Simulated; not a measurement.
GaBAs2, ordered on the zincblende lattice (R3m) with 8 atoms a cell, relaxed with r2SCAN. The symmetry is R3m (No. 160, trigonal); conventional cell a = 3.696 Å, c = 36.708 Å, 18.09 Å³ an atom. Around B lie 4 As at 2.07–2.23 Å; around Ga lie 4 As at 2.35–2.44 Å; around Ga lie 4 As at 2.34–2.41 Å; around As lie 4 B at 2.07–2.23 Å; around As lie 3 B at 2.23 Å and 1 Ga at 2.44 Å; around As lie 4 Ga at 2.35–2.41 Å; around As lie 1 B at 2.07 Å and 3 Ga at 2.34 Å.

```
B Ga As
1.0
     1.84801    1.06695   12.23608
    -1.84801    1.06695   12.23608
     0.00000   -2.13390   12.23608
B Ga As
2 2 4
Direct
  0.99636 0.99636 0.99636
  0.25558 0.25558 0.25558
  0.50477 0.50477 0.50477
  0.74581 0.74581 0.74581
  0.31196 0.31196 0.31196
  0.57126 0.57126 0.57126
  0.81154 0.81154 0.81154
  0.05272 0.05272 0.05272
```

The questions ask for values computed with an electronic-structure code on this geometry. All values are calculated for a non-magnetic cell, which may be hypothetical.

Given (8×8×8 mesh): With PBE the valence top lies at Γ and the conduction bottom at T, 0.21 eV higher; the smallest vertical gap, at Γ, is 0.22 eV. Least and direct gap differ so little that the kind isn't settled.

**Question.** How does the gap change from PBE to PBE+SOC (8×8×8)?

**Answer.** PBE+SOC gives an indirect gap of 0.09 eV, from Γ to T; the least direct gap is 0.11 eV at Γ. Least and direct gap differ so little that the kind isn't settled. The gap differs by -0.12 eV from PBE's.

**Question.** What does HSE06 give for the gap (4×4×4 mesh)?

**Answer.** HSE06 gives an indirect gap of 0.95 eV, from Γ to T; the least direct gap is 0.96 eV at Γ. Least and direct gap differ so little that the kind isn't settled. The gap differs by +0.74 eV from PBE's.

**Question.** Order these levels by the gap that they give, smallest first.
A. HSE06
B. r2SCAN
C. PBE
D. PBE0

**Answer.** C (0.21 eV), B (0.43 eV), A (0.95 eV), D (1.64 eV).

**Question.** Roughly how does the cost of the PBE+SOC run (8×8×8) compare with r2SCAN's (8×8×8)?

**Answer.** About 4 times as much (10 core-minutes against 2.8 core-minutes, on 4 threads of AMD EPYC (Zen 3) (shared host)).

**Question.** How do the levels compare, in gap and in cost?

**Answer.** r2SCAN covers 30 % of the step from PBE to HSE06, while HSE06 needs about 9 times r2SCAN's cost (on a coarser mesh). For gaps to 0.1 eV, spin-orbit coupling (up to 0.11 eV here) has to be included. Direct and least gap lie within 0.04 eV at some levels, so the kind of gap isn't settled.

Only the levels marked +SOC include spin-orbit coupling.

Gaps or overlaps of about a tenth of an eV are at the limit of these meshes: between the points read a gap can be smaller or closed.

Gaps under 0.1 eV (PBE+SOC) can't be told from a closed one: the bands may be in normal order or already inverted, which a gap's size doesn't show.
